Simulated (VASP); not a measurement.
From an unnamed-code input to VASP: ZnO (zincblende)

Unnamed-code input

```yaml
crystal:
  lattice:
    - [0.0, 2.3090895432, 2.3090895432]
    - [2.3090895432, 0.0, 2.3090895432]
    - [2.3090895432, 2.3090895432, 0.0]
  atoms:
    - { symbol: Zn, position: [0.0, 0.0, 0.0] }
    - { symbol: O, position: [0.25, 0.25, 0.25] }
kpoints:
  mp_grid: { grid: [8, 8, 8] }
hamiltonian:
  xc: pbesol
scf:
  occupations: { method: fermi_dirac, width: 0.02 }
relax:
  f_tol: 0.005
  cell: {}
```

Q: Translate this input to VASP.

A: 

INCAR

```
NSW = 40
IBRION = 2
EDIFFG = -5E-3
PREC = Accurate
LCHARG = .FALSE.
NELM = 120
LWAVE = .FALSE.
ISMEAR = -1
EDIFF = 1E-7
LREAL = .FALSE.
ISIF = 3
SIGMA = 0.02
NBANDS = 16
GGA = PS
LASPH = .TRUE.
ENCUT = 600
```

KPOINTS

```
KPOINTS created by Atomic Simulation Environment
0
Gamma
8 8 8
0 0 0
```

POSCAR

```
Zn O
 1.0000000000000000
    -0.0000000000000000    2.3090895432072949    2.3090895432072949
     2.3090895432072949   -0.0000000000000000    2.3090895432072949
     2.3090895432072949    2.3090895432072949    0.0000000000000000
 Zn  O
   1   1
Cartesian
 -0.0000000000000000  0.0000000000000000  0.0000000000000000
  1.1545447716036474  1.1545447716036474  1.1545447716036474
```

VASP ran with the recommended PBE PAW datasets (18 valence electrons in the cell). Other inputs would serve too.

|  | unnamed code | VASP |
| --- | --- | --- |
| relaxed cell vector lengths | 3.216, 3.216, 3.216 Å | 3.222, 3.222, 3.222 Å |
| relaxed cell volume | 23.53 Å³ | 23.65 Å³ |

The two codes use different PAW datasets and cutoffs. VASP's cell holds 18 valence electrons and the unnamed code's 18.
